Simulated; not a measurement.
System: Gd2O3, 5 atoms in the cell.

```yaml
crystal:
  lattice:
    - [3.74000, 0.00000, 0.00000]
    - [-1.87000, 3.23894, 0.00000]
    - [0.00000, 0.00000, 5.88000]
  atoms:
    - { symbol: Gd, position: [0.33333, 0.66667, 0.25000] }
    - { symbol: Gd, position: [0.66667, 0.33333, 0.75000] }
    - { symbol: O, position: [0.00000, 0.00000, 0.00000] }
    - { symbol: O, position: [0.33333, 0.66667, 0.64500] }
    - { symbol: O, position: [0.66667, 0.33333, 0.35500] }
```
Lattice in Å, positions in fractions of it.

Level of theory: development build, PBE, plane waves, PAW datasets (generated hard set).

Cutoff 700 eV; k-mesh 5×5×3 Γ-centred; Fermi–Dirac smearing of 0.05 eV; starting moments Gd1 7, Gd2 -7 μB; no spin–orbit coupling.

**Question.** How large is the gap on this mesh, is it direct, and where do the band edges lie (fractions of the reciprocal vectors of this cell)?

**Answer.** 3.34 eV, indirect from (0.000, 0.000, 0.000) to (0.200, 0.200, 0.000); the smallest direct gap is 3.39 eV.

**Question.** List the levels near the gap for spin up at (0.000, 0.000, 0.000), (0.000, 0.000, 0.333), (0.000, 0.200, 0.333), (0.000, 0.400, 0.000), (0.000, 0.400, 0.333), (0.200, 0.200, 0.000), in eV from the top of the valence band (v1 is the highest filled band, c1 the lowest empty one).

**Answer.** 
```
                    k     v4     v3     v2     v1    c1    c2    c3
(0.000, 0.000, 0.000)  -1.30  -0.32  -0.32   0.00  3.39  3.49  3.49
(0.000, 0.000, 0.333)  -1.15  -0.52  -0.30  -0.30  3.39  3.45  3.45
(0.000, 0.200, 0.333)  -1.28  -0.66  -0.40  -0.24  3.35  3.45  3.50
(0.000, 0.400, 0.000)  -1.07  -0.87  -0.59  -0.27  3.34  3.45  3.45
(0.000, 0.400, 0.333)  -1.23  -0.65  -0.63  -0.34  3.36  3.45  3.47
(0.200, 0.200, 0.000)  -1.14  -1.07  -0.53  -0.35  3.34  3.44  3.48
```

**Question.** List the levels near the gap for spin down at (0.000, 0.000, 0.000), (0.000, 0.000, 0.333), (0.000, 0.200, 0.333), (0.000, 0.400, 0.000), (0.000, 0.400, 0.333), (0.200, 0.200, 0.000), in eV from the top of the valence band (v1 is the highest filled band, c1 the lowest empty one).

**Answer.** 
```csv
k,v4,v3,v2,v1,c1,c2,c3
"(0.000, 0.000, 0.000)",-1.30,-0.32,-0.32,0.00,3.39,3.49,3.49
"(0.000, 0.000, 0.333)",-1.15,-0.52,-0.30,-0.30,3.39,3.45,3.45
"(0.000, 0.200, 0.333)",-1.28,-0.66,-0.40,-0.24,3.35,3.45,3.50
"(0.000, 0.400, 0.000)",-1.07,-0.87,-0.59,-0.27,3.34,3.45,3.45
"(0.000, 0.400, 0.333)",-1.23,-0.65,-0.63,-0.34,3.36,3.45,3.47
"(0.200, 0.200, 0.000)",-1.14,-1.07,-0.53,-0.35,3.34,3.44,3.48
```

A gap read on the mesh is an upper bound of this method's gap, since the mesh can miss a band edge. The cell is a model and need not be the structure known for this compound. Spin–orbit coupling is left out; with heavy elements it can shift the gap and split levels by tenths of an eV. With an open f shell the self-consistent state may not be the lowest one. Semilocal functionals give gaps that mostly lie well below measured ones.
